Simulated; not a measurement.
## Gaps and volumes of ordered Ga(P,As) (wurtzite)

Small ordered supercells, each relaxed with r2SCAN in a plane-wave code; x is the share of As. They stand for particular orderings, not for the random alloy. No spin polarisation and no zero-point or thermal terms; whether a cell exists isn't addressed.

- Ga₂AsP (P3m1, 4 atoms): space group P3m1 (No. 156), trigonal; a = 3.918 Å, c = 6.459 Å in the conventional setting, 21.47 Å³ an atom. Around P lie 4 Ga at 2.37–2.39 Å; around As lie 4 Ga at 2.42–2.46 Å; around Ga lie 1 P at 2.37 Å and 3 As at 2.42 Å; around Ga lie 3 P at 2.39 Å and 1 As at 2.46 Å.
- Ga₂AsP (P3m1, 8 atoms): the symmetry is P3m1 (No. 156, trigonal); a = 3.919 Å, c = 12.919 Å in the conventional setting, 21.48 Å³ an atom. P has 4 Ga at 2.38–2.39 Å; As has 4 Ga at 2.42–2.45 Å; P has 4 Ga at 2.37–2.39 Å; As has 4 Ga at 2.42–2.46 Å; Ga has 4 P at 2.38–2.39 Å; Ga has 4 As at 2.42–2.45 Å; Ga has 1 P at 2.37 Å and 3 As at 2.42 Å; Ga has 3 P at 2.39 Å and 1 As at 2.46 Å.
- Ga₂AsP (Pmc2_1, 8 atoms): the symmetry is Pmc2_1 (No. 26, orthorhombic); conventional cell a = 3.918 Å, b = 6.782 Å, c = 6.457 Å, 21.45 Å³ an atom. P is surrounded by 4 Ga at 2.36–2.37 Å; As is surrounded by 4 Ga at 2.44–2.45 Å; Ga is surrounded by 2 P at 2.36–2.37 Å and 2 As at 2.44 Å; Ga is surrounded by 2 P at 2.37 Å and 2 As at 2.45 Å.
- Ga₄As₃P (Pm, 8 atoms): it is monoclinic, Pm (No. 6); conventional cell a = 6.522 Å, b = 3.957 Å, c = 6.848 Å, β = 90.0°, 22.09 Å³ an atom. Around P lie 4 Ga at 2.37–2.39 Å; around As lie 4 Ga at 2.45–2.46 Å; around As lie 4 Ga at 2.43–2.47 Å; around As lie 4 Ga at 2.43–2.46 Å; around Ga lie 1 P at 2.38 Å and 3 As at 2.44 Å; around Ga lie 4 As at 2.43–2.45 Å; around Ga lie 2 P at 2.39 Å and 2 As at 2.46–2.47 Å; around Ga lie 1 P at 2.37 Å and 3 As at 2.45–2.46 Å.

d is direct, i indirect.
```csv
cell,x,volume (Å³/atom),"gap, PBE (eV)","gap, r2SCAN (eV)","gap, HSE06 (eV)"
"Ga2AsP (P3m1, 4 atoms)",0.500,21.47,0.89 d (Γ),1.28 d (Γ),1.66 d (Γ)
"Ga2AsP (P3m1, 8 atoms)",0.500,21.48,0.83 d (Γ),1.19 d (Γ),1.58 d (Γ)
"Ga2AsP (Pmc2_1, 8 atoms)",0.500,21.45,0.99 d (Γ),1.36 d (Γ),–
"Ga4As3P (Pm, 8 atoms)",0.750,22.09,0.73 d (Γ),1.17 d (Γ),1.56 d (Γ)
```

The runs are scalar-relativistic, without spin-orbit coupling.

The meshes of the hybrids are coarse, so their gaps aren't converged to the digits shown.

Wall time of the runs with 4 to 8 atoms in the input: r2SCAN single point (4 runs), 26 to 41 s each on 2 to 4 threads; PBE band structure (4 runs), 27 to 35 s each on 2 to 4 threads; r2SCAN relaxation (4 runs), 42 s to 2.2 min each on 2 to 4 threads; PBE relaxation (4 runs), 86 to 96 s each on 2 to 4 threads; HSE06 single point (3 runs), 2 to 5.3 min each on 2 to 4 threads, plus one NVIDIA H100 GPU for one of the runs. They ran on 2 to 4 threads of various AMD EPYC and Arm Neoverse processors, plus one NVIDIA H100 GPU for one of the runs. The times give a sense of scale, and aren't a controlled comparison. The hosts were shared with other jobs. The program was a development build.
